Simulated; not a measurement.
Method: DFT PBE, scalar-relativistic, plane waves, PAW, and for the lanthanide a 4f-in-core norm-conserving potential. Settings: cutoff 690 eV, Γ-centred meshes spaced at most about 0.3 Å⁻¹, and about 0.25 Å⁻¹ or finer for metals (2π included), Gaussian smearing. No spin polarisation.

Each guess is relaxed in cell and atoms at zero pressure, on a coarse mesh first where it starts far from rest and then on a converged one. The steps can't lower the symmetry of the start, but it can rise. Energies are static (0 K, no zero-point motion).

Two unrelaxed guesses for Li2Sm:

A.

```xyz
3
Lattice="3.4819 0.0000 0.0000 -1.7409 3.0154 0.0000 0.0000 0.0000 4.2277" Properties=species:S:1:pos:R:3 pbc="T T T"
Li    0.0000    2.0103    2.1138
Li    1.7410    1.0051    2.1138
Sm    0.0000    0.0000    0.0000
```

B.

```xyz
3
Lattice="0.0000 2.7266 2.7266 2.7266 0.0000 2.7266 2.7266 2.7266 0.0000" Properties=species:S:1:pos:R:3 pbc="T T T"
Li    1.3633    1.3633    1.3633
Li    4.0899    4.0899    4.0899
Sm    0.0000    0.0000    0.0000
```

Question: Do they relax into the same structure? If not, which is lower?

Answer: No. A ends lower, by 0.62 eV/atom. A: P6/mmm at 14.8 Å³/atom → P6/mmm at 24.7 Å³/atom; B: Fm-3m at 13.5 Å³/atom → Fm-3m (fluorite type) at 31.5 Å³/atom. Counting all near atoms (those within 1.25 times the shortest distance at each site; a plus sign parts nearer from farther groups), the end of A has Li 3+8, Sm 14 and the end of B has Li 4+6, Sm 8. End of A. Conventional cell: a = 5.120 Å, c = 3.265 Å. Li has 3 Li at 2.96 Å, 2 Li at 3.26 Å and 6 Sm at 3.38 Å; around Sm lie 2 Sm at 3.26 Å and 12 Li at 3.38 Å. End of B. Conventional cell: a = 7.230 Å. Around Li lie 4 Sm at 3.13 Å and 6 Li at 3.61 Å; Sm has 8 Li at 3.13 Å.

Ends held by symmetry can be saddle points. Neither end is the lowest form computed: that has Li and Sm ordered on fcc sites, space group P-3m1 (No. 164) and lies 32 meV/atom below the better end. Even the lowest of the cells shown lies +0.14 eV/atom against the elements. Some structure types and database cells were kept out of the candidates from the start, so a known form may be missing.

The lanthanide is trivalent by construction, without f bands, f moments or other valences. The reference runs of the other elements, and any phases without the lanthanide, used 420 eV, which shifts energies against them by under 10 meV/atom. The lanthanide's reference is the lowest of its hcp, dhcp and fcc cells.
